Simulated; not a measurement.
Input

```yaml
crystal:
  lattice:
    - [0.0, 3.5977120457, 3.5977120457]
    - [3.5977120457, 0.0, 3.5977120457]
    - [3.5977120457, 3.5977120457, 0.0]
  atoms:
    - { symbol: Bi, position: [0.125, 0.125, 0.125] }
    - { symbol: Bi, position: [0.875, 0.875, 0.875] }
hamiltonian:
  xc: pbe
  pseudopotentials:
    kind: paw
    paw:
      Bi: "pseudopotentials/Bi.paw"
basis:
  ecutwfc: 420
  fft_grid_basis: typed
kpoints:
  mp_grid: { grid: [12, 12, 12], shift: [0, 0, 0] }
magnetization:
  spin_polarized: false
scf:
  occupations: { method: fermi_dirac, width: 0.1 }
output:
  stress: true
```

and its output:

```
Engine: dft, x86_64-unknown-linux-gnu
Pseudopotentials: kind: paw
Pseudopotential: Bi, paw, valence charge 15, recommended cutoff 420 eV (normal) 
Functional definition: PBE
  parameter kappa = 0.804
  parameter beta = 0.06672455060314922
  exchange = pbe_x(kappa = kappa, mu = beta*pi^2/3)
  correlation = pbe_c(beta = beta)
Crystal: 2 atoms, lattice volume = 93.134 Å³
Basis set: ecut = 420 eV, 1837 PW (Γ)
Bands: 19, of which v1, the nominal top of the filled ones, is band 15 counted from 1 (14 counted from 0)
Symmetry: 48 space group operations
Space group: Fd-3m (ITA 227), of the structure as read, at distance tolerance 4.5e-5 Å
k-points: 72 of 1728
Non-local potential: Bi, projectors of the file, l = 0: 2, l = 1: 2, l = 2: 2, l = 3: 2
PAW form: soft (Blöchl's): semilocal exchange-correlation on the pseudo side does not see the compensation charge
PAW one-centre angular grid: Bi, 590 points (default); XC on 64 Gauss nodes
Initial density: superposition of atomic densities (neutral atoms: chi_scale 0, normalization atom), corrected by the library's trained network
Initial wavefunctions: pseudopotential atomic-orbital guess
Functional: x = pbe(κ = 0.804, μ = 0.2195149727645171), c = pbe(β = 0.06672455060314922)
SCF iter   1: F=—  HF=-24792.718332 eV  |F-HF|=—  |Δ(HF+E_count)|=         —  Δρ=1.11e-3  dr2=1.70e-3  ethr=1.77e-3  ⟨swp⟩=6.0  Hψ=7172  notcnv=0
SCF iter   2: F=—  HF=-24792.718126 eV  |F-HF|=—  |Δ(HF+E_count)|=   2.06e-4  Δρ=7.13e-4  dr2=8.42e-4  ethr=5.66e-6  ⟨swp⟩=2.1  Hψ=3008  notcnv=0
SCF iter   3: F=—  HF=-24792.718322 eV  |F-HF|=—  |Δ(HF+E_count)|=   1.96e-4  Δρ=3.01e-4  dr2=1.75e-4  ethr=2.81e-6  ⟨swp⟩=2.4  Hψ=2016  notcnv=0
SCF iter   4: F=—  HF=-24792.718267 eV  |F-HF|=—  |Δ(HF+E_count)|=   5.47e-5  Δρ=1.80e-4  dr2=4.32e-5  ethr=5.85e-7  ⟨swp⟩=2.3  Hψ=1955  notcnv=0
SCF iter   5: F=—  HF=-24792.718288 eV  |F-HF|=—  |Δ(HF+E_count)|=   2.07e-5  Δρ=8.49e-5  dr2=5.54e-6  ethr=1.44e-7  ⟨swp⟩=2.0  Hψ=2470  notcnv=0
SCF iter   6: F=—  HF=-24792.718292 eV  |F-HF|=—  |Δ(HF+E_count)|=   4.69e-6  Δρ=3.18e-5  dr2=8.48e-7  ethr=1.85e-8  ⟨swp⟩=3.0  Hψ=2514  notcnv=0
SCF iter   7: F=-24792.718294 eV  HF=-24792.718294 eV  |F-HF|=4.24e-8  |Δ(HF+E_count)|=   1.41e-6  Δρ=3.05e-6  dr2=1.11e-8  ethr=3.33e-10  ⟨swp⟩=4.0  Hψ=6566  notcnv=0
SCF 1 converged in 7 iterations: F = -24792.718294 eV  dr2 = 1.11e-8
SCF converged after 7 iterations
Free energy (F): -24792.718294 eV
Harris-Foulkes:  -24792.718294 eV  (|F-HF|=4.24e-8)
Internal energy: -24792.686385 eV  (E = F + TS)
E sigma→0 (E₀):  -24792.702339 eV
Entropy (-TS):   -0.031909 eV (-15.954 meV/atom)
Fermi energy:    6.393952 eV
--- Per-component energies (eV) ---
  E_band       = -316.251871
  E_kinetic    = 604.431374
  E_local      = -3744.301485  (includes V_loc(G=0)·N_el)
  E_nonlocal   = 1118.401745
  E_hartree    = 1282.012212
  E_xc         = -301.864774
  E_vxc        = -287.438302  (∫ρ·V_xc dr)
  E_paw        = -21325.823600  (= ΣΔE_a)
  E_vpaw       = -571.371642  (= ΣTr[D̂ρ^β])
  E_aug_tail   = -0.000881  (compensation charges beyond the density's cutoff)
  E_ewald      = -2425.540976
  E_smearing   = -0.031909  (= −TS)
  E_closure    = -0.000000  (closes the sum)
  Σ components = -24792.718294   (vs F -24792.718294, Δ=0.00e0)
--- Stress (GPa, compression-positive) ---
        1.187310      -0.000000      -0.000000
        0.000000       1.187310      -0.000000
       -0.000000       0.000000       1.187310
  P = ⅓ Tr σ = 1.1873 GPa (11.873 kbar)
```

The PBE equation of state behind this (2 atoms in its input) took 9 s on one thread (processor not recorded). The program was a development build.
